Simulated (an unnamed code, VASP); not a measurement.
## TaS2 in VASP and in the unnamed code

INCAR

```
ALGO = Normal ; DIPOL = 0.5 0.5 0.255
EDIFF = 1E-6 ; ENCUT = 520
GGA = PE ; IDIPOL = 3
ISIF = 2 ; ISMEAR = 0
IVDW = 12 ; LASPH = T
LCHARG = F ; LDIPOL = T
LREAL = F ; LWAVE = F
NBANDS = 18 ; NELM = 100
PREC = Accurate ; SIGMA = 0.1
```

KPOINTS

```
k-points
0
Gamma
  12 12 1
```

The input POSCAR:

```
TaS2
1.0
    3.3438574903      0.0000000000      0.0000000000
   -1.6719287451      2.8958655332      0.0000000000
    0.0000000000      0.0000000000     23.6691225099
Ta S
1 2
Direct
    0.0000000000      0.0000000000      0.2552811421
    0.3333333333      0.6666666667      0.3204411677
    0.6666666667      0.3333333333      0.1901211166
```

Input for the unnamed code:

```yaml
crystal:
  lattice:
    - [3.3438574903, 0.0, 0.0]
    - [-1.6719287451, 2.8958655332, 0.0]
    - [0.0, 0.0, 23.6691225099]
  atoms:
    - { symbol: Ta, position: [0.0, 0.0, 0.2552811421] }
    - { symbol: S, position: [0.3333333333, 0.6666666667, 0.3204411677] }
    - { symbol: S, position: [0.6666666667, 0.3333333333, 0.1901211166] }
basis:
  ecutwfc: 420
kpoints:
  mp_grid: { grid: [12, 12, 1] }
hamiltonian:
  xc: pbe
  dispersion: d3bj
scf:
  occupations: { method: gaussian, width: 0.1 }
output:
  forces: true
  eigenvalues: true
  write_density: true
  write_potential: true
  elf: true
  volumetric_format: npy
efield:
  axis: 3
  dipole_correction: true
  ramp_width: 0.04
```

Alike in both runs: task single point; functional PBE; dispersion D3(BJ); k mesh 12 × 12 × 1; occupations gaussian, width 0.1 eV; no spin polarisation.

|  | VASP | unnamed code |
| --- | --- | --- |
| version | VASP 6.6.1 | unnamed code |
| potentials or method | VASP PAW PBE potentials, release 64 (Ta_pv, S) | scalar-relativistic, plane waves, PAW |
| plane-wave cutoff (eV) | 520 | 420 |
| valence electrons in the cell | 23 | 25 |

The unnamed code gave:

- gap on the k mesh at the Fermi level (eV): none
- rms of the force components (eV/Å): 0.009

**Question.** Which values does VASP return?

**Answer.** gap on the k mesh at the Fermi level (eV): none; rms of the force components (eV/Å): 0.006.

Atom by atom the forces differ by 0.003 eV/Å (rms over components). A gap of «none» marks a metal or a gap that the smearing closes. The two sets of potentials don't hold the same shells in valence. The unnamed code warned: «xc_potential_rough_in_thin_density».

Spin-orbit coupling is left out, which matters for the levels of Ta.
